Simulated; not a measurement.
## Forms of In2BAs3: one energy to predict

Level of theory: DFT PBE, scalar-relativistic, plane waves, PAW. All cells share a 420 eV cutoff and Γ-centred k meshes spaced at most about 0.3 Å⁻¹ (about 0.25 or finer for metals, 2π included). No spin polarisation.

Temperature and zero-point effects are left out. Rows are sorted by volume; energies count from the lowest form computed. Coordination counts As atoms around B and In (those within 1.25 times the shortest such distance or 1.15 times the sum of covalent radii, 1.27 where that leaves under three; a plus sign parts nearer from farther groups; the shortest distance is added where it exceeds 1.18 times the sum of covalent radii). The table shows 5 of 6 forms computed.

| row | form | source | atoms | coordination | V (Å³/atom) | gap on mesh (eV) | ΔE (meV/atom) |
| --- | --- | --- | --- | --- | --- | --- | --- |
| 1 | P-4m2 | invented | 6 | In 2+4 from 3.1 Å, B 4 | 21.4 | 0 | 0 |
| 2 | P6/mmm | invented | 6 | In 6 from 3.1 Å, B 12 from 3.8 Å | 23.1 | 0 | 478 |
| 3 | I4/mmm | invented | 6 | In 2+4, B 2 | 24.3 | 0 | 40 |
| 4 | Cmmm | invented | 6 | In 4+5 from 3.4 Å, B 4 from 2.5 Å | 26.3 | 0 | 160 |
| 5 | P6/mmm | invented | 6 | In 6 from 3.1 Å, B 12 from 4.7 Å | 32.4 | 0 | ? |

The cell of row 5:

```
In B As
1.0
     5.43747    0.00000    0.00000
    -2.71873    4.70899    0.00000
     0.00000    0.00000    7.58852
In B As
2 1 3
Direct
  0.00000 0.00000 0.79348
  0.00000 0.00000 0.20652
  0.00000 0.00000 0.50000
  0.50000 0.00000 0.00000
  0.00000 0.50000 0.00000
  0.50000 0.50000 0.00000
```

**Question.** How far above the lowest form does the open row lie?

**Answer.** 0.51 eV/atom, which puts it above row 2, the highest in the table. The shortest distance is 2.23 Å (In–B) in row 5 and 2.29 Å (B–As) in the lowest form (row 1).

An observed structure of this formula, if there is one, may be missing.

The k mesh leaves some 4 meV/atom of noise in the energy of each metallic cell. Weakly bound directions are ill-defined at this level, which has no dispersion term (P-4m2, I4/mmm), and this can change margins and order among such cells. Even the lowest of the cells shown lies +0.45 eV/atom against the elements. Cells relaxed within their symmetry can be saddle points. Some candidate types were left out of the draw beforehand, so a known form may be missing.
